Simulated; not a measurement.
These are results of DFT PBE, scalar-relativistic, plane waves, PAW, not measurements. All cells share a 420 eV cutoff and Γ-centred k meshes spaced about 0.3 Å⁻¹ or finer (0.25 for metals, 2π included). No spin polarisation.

Relaxed structures of Zr2BeMo3, with energies over the first row. Coordination counts all near atoms (those within 1.25 times the shortest distance at each site; a plus sign parts nearer from farther groups; a slash parts the counts of unlike sites).

```csv
#,form,sites,V (Å³/atom),coordination,ΔE (meV/atom)
1,P4mm,"Zr 1b, 1a; Be 1b; Mo 2c, 1a",17.5,"Zr 5/4+5, Be 8+1, Mo 8+1/10",0
2,P-3m1,"Zr 2d; Be 1a; Mo 2d, 1b",16.9,"Zr 6+6, Be 6, Mo 3/6+6",204
```

A further structure, relaxed alike:

```xyz
6
Lattice="3.2332 0.0000 0.0000 0.0000 3.2332 0.0000 0.0000 0.0000 10.0154" Properties=species:S:1:pos:R:3 pbc="T T T"
Zr    0.0000    1.6166    7.6301
Zr    1.6166    0.0000    2.3853
Be    0.0000    0.0000    0.0000
Mo    1.6166    1.6166    0.0000
Mo    0.0000    1.6166    4.3109
Mo    1.6166    0.0000    5.7046
```

**Question.** Where does it fall in the ranking, and at what energy?

**Answer.** It falls between rows 1 and 2, 106 meV/atom above row 1, with space group P-4m2 (No. 115) and 17.4 Å³/atom. Counting all near atoms, this cell has Zr 13, Be 4, Mo 4/4+9 and row 1 has Zr 5/4+5, Be 8+1, Mo 8+1/10. Zr has 2 Be at 2.88 Å, 6 Mo at 2.88–2.99 Å, 4 Zr at 3.23 Å and 1 Mo at 3.32 Å; Be has 4 Mo at 2.29 Å and 4 Zr at 2.88 Å; Mo on a site of symmetry -4m2 has 4 Be at 2.29 Å, 4 Zr at 2.88 Å and 4 Mo at 3.23 Å; Mo on a site of symmetry 2mm is surrounded by 4 Mo at 2.68 Å, 4 Zr at 2.99 Å, 4 Mo at 3.23 Å and 1 Zr at 3.32 Å.

Even the lowest cell shown lies +0.13 eV/atom against the elements' standard structures at this level. Trial moments fell under 0.15 μB along the way in P4mm, P-4m2 and P-3m1; another start might hold them. With atoms moved at random, row 1 (by 93 meV/atom) fell into a lower structure. Row 2 and the further cell had no clear such test and can be saddle points. Some structure types and database cells were kept out of the candidates from the start, so a known form may be missing.

Wall-clock times, where recorded: PBE single point (3 runs, 6 atoms), 15 to 46 s each on one thread; PBE cell relaxation (3 runs, 6 atoms), 81 s to 2.7 min each on one thread; PBE phonon run, 9.7 min on 3 threads. They ran on Arm Neoverse V1. Launch command of the longest: `dft run input.yaml --threads 3 --pin off --max-ram 7680MiB --backend cpu --events-out ev --progress --plain --runs-dir out`. Each time covers all that its run computed. The hosts were shared, and the program was a development build.
